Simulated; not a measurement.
The calculation used DFT PBE, scalar-relativistic, plane waves, PAW. Settings: cutoff 420 eV, Γ-centred meshes spaced at most about 0.3 Å⁻¹, and about 0.25 Å⁻¹ or finer for metals (2π included), Gaussian smearing. No spin polarisation in the final relaxations.

Temperature and zero-point effects are left out. All come from trial cells, and lower structures may exist.

Question: These unrelaxed guesses for TeS2F2 are each relaxed within their symmetry. Order them by the energy at which they end, lowest first.
1.

```xyz
5
Lattice="4.2381 0.0000 0.0000 -2.1190 3.6703 0.0000 0.0000 0.0000 8.2820" Properties=species:S:1:pos:R:3 pbc="T T T"
Te    0.0000    0.0000    3.9752
S     0.0000    0.0000    6.6696
S     0.0000    0.0000    2.2148
F     0.0000    2.4468    3.3869
F     2.1190    1.2234    3.3869
```

2.

```xyz
5
Lattice="-2.1933 2.1933 5.2584 2.1933 -2.1933 5.2584 2.1933 2.1933 -5.2584" Properties=species:S:1:pos:R:3 pbc="T T T"
Te    0.0000    0.0000    0.0000
S     0.0000    0.0000    6.6190
S     0.0000    0.0000    3.8979
F     2.1933    0.0000    2.6292
F     0.0000    2.1933    2.6292
```

3.

```xyz
5
Lattice="4.3281 0.0000 0.0000 -2.1640 3.7482 0.0000 0.0000 0.0000 7.1104" Properties=species:S:1:pos:R:3 pbc="T T T"
Te    0.0000    0.0000    0.0000
S     0.0000    2.4988    1.7826
S     2.1640    1.2494    5.3278
F     0.0000    2.4988    4.5094
F     2.1640    1.2494    2.6010
```

4.

```xyz
5
Lattice="4.2262 0.0000 0.0000 -2.1131 3.6600 0.0000 0.0000 0.0000 7.2569" Properties=species:S:1:pos:R:3 pbc="T T T"
Te    0.0000    0.0000    0.0000
S     0.0000    2.4400    0.0000
S     2.1131    1.2200    0.0000
F     0.0000    2.4400    3.6285
F     2.1131    1.2200    3.6285
```

Answer: 1 (ends in P6/mmm, 0 meV/atom), 3 (ends in P-3m1, 30 meV/atom), 4 (ends in P6/mmm, 186 meV/atom), 2 (ends in I4/mmm, 0.32 eV/atom).

Weakly bound directions are ill-defined at this level, which has no dispersion term (P6/mmm at 25.7 Å³/atom, P-3m1, I4/mmm), and this can change margins and order among such cells. Spin–orbit coupling, which can matter for Te, is left out. Cells relaxed within their symmetry can be saddle points. Some types were kept out of the candidates beforehand, so the set may lack a known form.

Run times: 4 of the runs behind this (PBE cell relaxation; inputs of 5 atoms) took 31 s to 5 min of wall time each, on one thread of Arm Neoverse V2. Launch command: `dft run input.yaml --threads 1 --pin off --max-ram 2560MiB --backend cpu --events-out ev --progress --plain --runs-dir out`. The hosts were shared, and the program was a development build.
